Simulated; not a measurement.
# Kick test of a cell of NbP

The cell was found from a structure generator's guess, not taken from experiment.

Theory: DFT PBE, scalar-relativistic, plane waves, PAW. Cutoff 420 eV; k points 18×18×16 on the computed 2-atom cell (Γ-centred); Gaussian smearing, width 0.10 eV; no spin polarisation.

The cell below (2 atoms, space group P-6m2 (No. 187)) is relaxed within its symmetry.

```
CELL_PARAMETERS angstrom
3.32971 0.00000 0.00000
-1.66485 2.88361 0.00000
0.00000 0.00000 3.34172
ATOMIC_POSITIONS crystal
Nb 0.00000 0.00000 0.50000
P 0.66667 0.33333 0.00000
```

For the test a repeat of it with 8 atoms (edges 3.33, 5.77, 6.68 Å) was strained at random (σ = 1.5 % a component), the atoms were moved at random (σ = 0.10 Å), and all was relaxed again on a coarse 6×4×4 mesh (in the run’s order of axes) with 0.20 eV smearing, with no symmetry imposed.

**Question.** What happens?

**Answer.** It returns, within 1 meV/atom of the unmoved cell on that mesh and with the same symmetry when read at 0.1 Å. No instability shows in this cell; modes of other wave vectors, which need another repeat, aren't tested.

Wall times, where recorded: PBE single point (8 atoms), 24 s; PBE cell relaxation (2 runs, 2 to 8 atoms), 2.6 to 5 min each. They ran on one thread of Arm Neoverse N1. The times give a sense of scale, and aren't a controlled comparison. The hosts were shared, so the times are rough. The program was a development build.
